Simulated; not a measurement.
System: CoF2, 6 atoms in the cell.

```yaml
crystal:
  lattice:
    - [4.69500, 0.00000, 0.00000]
    - [0.00000, 4.69500, 0.00000]
    - [0.00000, 0.00000, 3.18000]
  atoms:
    - { symbol: Co, position: [0.00000, 0.00000, 0.00000] }
    - { symbol: Co, position: [0.50000, 0.50000, 0.50000] }
    - { symbol: F, position: [0.30300, 0.30300, 0.00000] }
    - { symbol: F, position: [0.69700, 0.69700, 0.00000] }
    - { symbol: F, position: [0.80300, 0.19700, 0.50000] }
    - { symbol: F, position: [0.19700, 0.80300, 0.50000] }
```
Lattice in Å, positions in fractions of it.

Level of theory: PBE, plane waves, PAW datasets (generated soft set 1).

Cutoff 420 eV; k-mesh 4×4×6 Γ-centred; fixed occupations; starting moments Co1 3, Co2 -3 μB.

As given, the pressure is 3.11 GPa.

| atom | Fx (eV/Å) | Fy (eV/Å) | Fz (eV/Å) | moment (μB) |
| --- | --- | --- | --- | --- |
| Co1 | 0.000 | 0.000 | 0.000 | 2.50 |
| Co2 | 0.000 | 0.000 | 0.000 | -2.50 |
| F3 | -0.015 | -0.015 | 0.000 | -0.03 |
| F4 | 0.015 | 0.015 | 0.000 | -0.03 |
| F5 | -0.015 | 0.015 | 0.000 | 0.03 |
| F6 | 0.015 | -0.015 | 0.000 | 0.03 |
Site moments are counted near each atom and needn't add up to the net moment.

Question: The cell is scaled to 98 % of its volume at fixed fractional coordinates. What happens?

Answer: The pressure rises by 2.51 GPa to 5.62 GPa, a clamped-ion bulk modulus of about 124 GPa at this volume, and the free energy changes by +6.4 meV/atom.

```csv
atom,Fx (eV/Å),Fy (eV/Å),Fz (eV/Å),moment (μB)
Co1,0.000,0.000,0.000,2.49
Co2,0.000,0.000,0.000,-2.49
F3,-0.032,-0.032,0.000,-0.03
F4,0.032,0.032,0.000,-0.03
F5,-0.032,0.032,0.000,0.03
F6,0.032,-0.032,0.000,0.03
```
Site moments are counted near each atom and needn't add up to the net moment.

The stress includes the program's correction for the finite plane-wave basis.

The k-mesh is modest, so these values aren't fully converged in k. One magnetic order was tried; another may lie lower.
